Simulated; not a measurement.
## CsRe3: from a trial structure to a relaxed crystal

Theory: DFT PBE, scalar-relativistic, plane waves, PAW. Cutoff 420 eV, Γ-centred k mesh, Gaussian smearing, no spin polarisation in the final step.

The start puts CsRe3 on the anti-Li3N structure type (P6/mmm, No. 191), with Cs in place of N, Re in place of Li, at a guessed volume.

```
CELL_PARAMETERS angstrom
4.66284 0.00000 0.00000
-2.33142 4.03814 0.00000
0.00000 0.00000 4.92115
ATOMIC_POSITIONS crystal
Cs 0.00000 0.00000 0.00000
Re 0.00000 0.00000 0.50000
Re 0.33333 0.66667 0.00000
Re 0.66667 0.33333 0.00000
```

Steps on the 12×12×10 mesh (4 atoms). 4 of 5 steps are shown, and the free energy counts from the last. Trial steps that were taken back and renewals of the plane-wave basis can be among the rows.

```csv
step,ΔF (meV/atom),V (Å³/atom),P (GPa)
1,4.8,23.17,2.70
2,5.1,24.28,-2.43
3,0.2,23.76,-0.13
5,0.0,23.73,0.01
```

A final relaxation ran on a 12×12×10 mesh. The relaxed crystal, P6/mmm (No. 191):

Space group P6/mmm (No. 191). a = 4.694 Å, b = 4.694 Å, c = 4.975 Å, α = 90.00°, β = 90.00°, γ = 120.00°
| atom | site | symmetry | x | y | z |
| --- | --- | --- | --- | --- | --- |
| Cs | 1a | 6/mmm | 0.0000 | 0.0000 | 0.0000 |
| Re | 1b | 6/mmm | 0.0000 | 0.0000 | 0.5000 |
| Re | 2c | -6m2 | 0.3333 | 0.6667 | 0.0000 |

```json
{"Volume per atom": "23.73 Å³", "Density": "12.10 g/cm³", "Energy over the elements": "4.25 eV/atom", "Gap on the 12×12×10 mesh": "0 eV (a metal)"}
```

Energies over the elements count from the elements' standard structures at the same level, with no empirical corrections.

The final run used a 12×12×10 mesh on its 4-atom cell and 0.10 eV smearing. The k mesh leaves about 4 meV/atom of noise in metals. Spin–orbit coupling is left out.

Symmetry constrained the relaxation, so the result can be a saddle point.

Cost: 2 runs of about 1.1 core-minutes in all, on Intel Xeon 6975P-C (Granite Rapids) (shared hosts).